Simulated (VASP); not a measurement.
From VASP inputs to the unnamed code: YP (rocksalt)

INCAR

```
NELM = 120
EDIFFG = -5E-3
NBANDS = 15
ENCUT = 600
SIGMA = 0.02
GGA = PS
NSW = 40
LCHARG = .FALSE.
ISIF = 3
PREC = Accurate
LWAVE = .FALSE.
EDIFF = 1E-7
IBRION = 2
ISMEAR = -1
LASPH = .TRUE.
LREAL = .FALSE.
```

KPOINTS

```
KPOINTS created by Atomic Simulation Environment
0
Gamma
8 8 8
0 0 0
```

POSCAR

```
Y  P
 1.0000000000000000
     0.0000000000000000    2.8366624928444768    2.8366624928444768
     2.8366624928444768    0.0000000000000000    2.8366624928444768
     2.8366624928444768    2.8366624928444768    0.0000000000000000
 Y   P
   1   1
Cartesian
 -0.0000000000000000  0.0000000000000000 -0.0000000000000000
  2.8366624928444764  2.8366624928444764  2.8366624928444764
```

VASP ran with the recommended PBE PAW datasets (16 valence electrons in the cell).

Question: Write an unnamed-code input for this cell and level of theory.

Answer: 

```yaml
crystal:
  lattice:
    - [0.0, 2.8366624928, 2.8366624928]
    - [2.8366624928, 0.0, 2.8366624928]
    - [2.8366624928, 2.8366624928, 0.0]
  atoms:
    - { symbol: "Y", position: [0.0, 0.0, 0.0] }
    - { symbol: P, position: [0.5, 0.5, 0.5] }
kpoints:
  mp_grid: { grid: [8, 8, 8] }
hamiltonian:
  xc: pbesol
scf:
  occupations: { method: fermi_dirac, width: 0.02 }
relax:
  f_tol: 0.005
  cell: {}
```

Other inputs would serve too.

```
                                              VASP                unnamed
relaxed cell vector lengths  3.962, 3.962, 3.962 Å  3.962, 3.962, 3.962 Å
        relaxed cell volume               43.98 Å³               43.97 Å³
```

Datasets and cutoffs are each program's own. VASP's cell holds 16 valence electrons and the unnamed code's 16.

The PBEsol relaxation behind this (2 atoms in its input) took 20 s on one MPI rank of Intel Xeon Platinum 8488C. The command was `mpirun -np 1 vasp_std`. The host was shared with other jobs, which can slow a run.
